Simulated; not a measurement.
## TeO3: energy above lowest point and pressure against volume per atom

All results are calculated (development build). Equation of state of a cubic crystal from periodic Kohn-Sham density functional theory without spin; pressure corrected for the finite basis.

Cell of the first row (space group Pm-3m, No. 221):
```
cell vectors (Å)
   3.7681     0.0000     0.0000
   0.0000     3.7681     0.0000
   0.0000     0.0000     3.7681
atoms (fractions of the cell vectors)
Te  0.00000  0.00000  0.00000
O   0.50000  0.00000  0.00000
O   0.00000  0.50000  0.00000
O   0.00000  0.00000  0.50000
```

Settings of every row: formula TeO3; structure type ReO3; functional PBE; spin treatment none; k mesh 14x14x14; occupation method fermi-dirac; occupation width 0.061225619 eV; wave cutoff 420 eV; datasets soft-1 PAW; density cutoff ratio 4.

Limits: a cubic model structure, not a phase known at ambient conditions; modest k-mesh, values are not fully converged in k; no spin-orbit coupling, which can matter with elements this heavy.

| row | volume per atom (Å³) | energy above lowest point (meV/atom) | pressure (GPa) |
| --- | --- | --- | --- |
| 1 | 13.376 | 21.17 | 8.715 |
| 2 | 13.66 | ? | ? |
| 3 | 13.945 | 1.93 | 2.405 |
| 4 | 14.229 | 0 | -0.123 |
| 5 | 14.514 | 2.24 | -2.408 |
| 6 | 14.799 | 8.5 | -4.593 |

Question: what energy above lowest point and pressure should row 2 give?

Worked fit of energy above lowest point. Take u = (V_r/V)^(2/3) − 1 with V_r = 14.229 Å³ an atom, which is twice the finite (Eulerian) strain; such expansions in the strain, on which the Birch-Murnaghan equation of state is built, carry the rest volume and the bulk modulus. The shown rows have u = 0.04207, 0.01353, 0, -0.01313, -0.02585. Least squares give energy above lowest point = −0.069 − 13.73 × u + 12319.1 × u² meV/atom; a straight line predicts inner rows, each left out in turn, worse (root mean square 6.9 against 0.1 meV/atom). The rows lie off it by 0.01, -0.07, 0.07, 0.00, -0.02 (root mean square 0.045 meV/atom). Its lowest point lies at u = 0.0006, or V = 14.22 Å³ an atom, and the curvature there gives the bulk modulus at fixed shape and fractions, B = (4/9)(1 + u)² E″(u)/V = 124 GPa. The withheld row has u = 0.02758, so the fit gives −0.069 − 13.73 × (0.02758) + 12319.1 × (0.02758)² = 8.92 meV/atom.

The calculation gave 8.81 meV/atom. The fit lies 0.11 meV/atom (1.2 % of the value, 0.52 % of the column's range) above it; its largest miss of a shown row is 0.07 meV/atom.

Worked fit of pressure. Take u = (V_r/V)^(2/3) − 1 with V_r = 14.229 Å³ an atom, which is twice the finite (Eulerian) strain; such expansions in the strain, on which the Birch-Murnaghan equation of state is built, carry the rest volume and the bulk modulus. The shown rows have u = 0.04207, 0.01353, 0, -0.01313, -0.02585. Least squares give pressure = −0.1456 + 185.51 × u + 587.33 × u² GPa; a straight line predicts inner rows, each left out in turn, worse (root mean square 0.36 against 0.099 GPa). The rows lie off it by 0.017, -0.067, 0.023, 0.072, -0.044 (root mean square 0.05 GPa). The pressure vanishes at u = 0.0008, or V = 14.21 Å³ an atom, and there the bulk modulus at fixed shape and fractions is B = −V dP/dV = (2/3)(1 + u) dP/du = 124 GPa. The withheld row has u = 0.02758, so the fit gives −0.1456 + 185.51 × (0.02758) + 587.33 × (0.02758)² = 5.418 GPa.

The calculation gave 5.349 GPa. The fit lies 0.069 GPa (1.3 % of the value, 0.52 % of the column's range) above it; its largest miss of a shown row is 0.072 GPa.
